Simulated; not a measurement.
**CuCl: computed properties**

Computed with an electronic-structure code, DFT PBE, scalar-relativistic, plane waves, PAW.

Cutoff 420 eV; k points 12×12×4 on the computed 6-atom cell (Γ-centred); Gaussian smearing, width 0.01 eV; no spin polarisation.

The structure is relaxed at this level of theory with its symmetry kept, and needn't be the ground state of this composition.

Space group P6_422 (No. 181). a = 3.825 Å, b = 3.825 Å, c = 8.604 Å, α = 90.00°, β = 90.00°, γ = 120.00°
```json
{"atom": "Cu", "site": "3c", "symmetry": "222", "x": "0.0000", "y": "0.5000", "z": "0.3333"}
{"atom": "Cl", "site": "3d", "symmetry": "222", "x": "0.5000", "y": "0.5000", "z": "0.1667"}
```

| Property | Result |
| --- | --- |
| Space group | P6_422 (No. 181) |
| Volume per atom | 122.6 bohr³ |
| Formation energy from the elements' standard states (uncorrected) | -0.328 eV/atom |
| Kohn–Sham band gap | 0.16 eV |
| Orbital (Löwdin) character of the top 1 eV of the valence band | Cu 3d 81 %, Cl 3p 16 % |
| Orbital (Löwdin) character of the lowest 1 eV of the conduction band | Cu 4s 60 %, Cl 3s 18 %, Cl 3p 14 % |
| Bader charge by site (e) | Cu (3 in the cell) 0.60, Cl (3 in the cell) -0.60 |

A magnetic start lost its moments in a first run, so spin was left out; other magnetic orders weren't tried.

The cell was found from a structure generator's guess, not taken from experiment. Kohn–Sham gaps at this level usually fall short of measured ones. Löwdin shares on free-atom orbitals overweight diffuse shells in the empty bands.

Wall time of the runs with 6 atoms in the input, where recorded: PBE cell relaxation, 76 s; PBE single point (2 runs), 35 s to 2.5 min each. They ran on one thread of Arm Neoverse V2. Launch command: `dft run input.yaml --threads 1 --pin off --max-ram 2560MiB --backend cpu --events-out ev --progress --plain --runs-dir out`. This isn't a like-for-like benchmark. The hosts were shared, and the program was a development build.
